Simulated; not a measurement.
**Replacing Y by Th in YSb**

```xyz
2
Lattice="0.0000 3.1116 3.1116 3.1116 0.0000 3.1116 3.1116 3.1116 0.0000" Properties=species:S:1:pos:R:3 pbc="T T T"
Y     0.0000    0.0000    0.0000
Sb    3.1116    3.1116    3.1116
```

All energies were calculated with an electronic-structure code (PBEsol; 420 eV; 9×9×9 Γ-centred mesh; fermi-dirac occupations of width 0.084 eV). Spin: none. Single points at fixed atoms.

Now every Y is replaced by Th on the same fractional sites, and the cell goes from 30.13 to 31.93 Å³ an atom (a = 4.487 Å, b = 4.487 Å, c = 4.487 Å, α = 60.00°, β = 60.00°, γ = 60.00°; 9×9×9 Γ-centred mesh, fermi-dirac occupations of width 0.016 eV).

Task: What changes?

Result: The runs give:

| quantity | YSb | ThSb |
| --- | --- | --- |
| pressure (GPa) | -3.1 | -2.0 |
| formation energy (eV/atom) | -1.196 | -0.898 |

Mean Bader charges in e: Y +1.61 becomes Th +1.54; Sb -1.61 → -1.54. Th is about as electronegative as Y (Pauling 1.30 against 1.22), and the charges barely move. Neither shows a clear gap on its mesh. At these unrelaxed cells the formation energy of YSb is the lower, by 0.30 eV an atom.

Origins: YSb, a known structure type with other elements put in, at an estimated volume; ThSb, a known structure type with other elements put in, at an estimated volume. An invented cell need not be a known compound.

Caveats: atoms and cells are not relaxed; pressure is positive in compression; a dash marks a value that doesn't apply or isn't given.

Time and hardware: of two timed runs behind this (inputs of 2 atoms), the shorter took 12 s of wall time and the longer 13 s, on one thread (processor not recorded). Launch command of the longer: `dft run input.yaml --threads 1 --pin off --max-ram 2560MiB --backend cpu --events-out ev --progress --plain --runs-dir out`. The program was a development build.
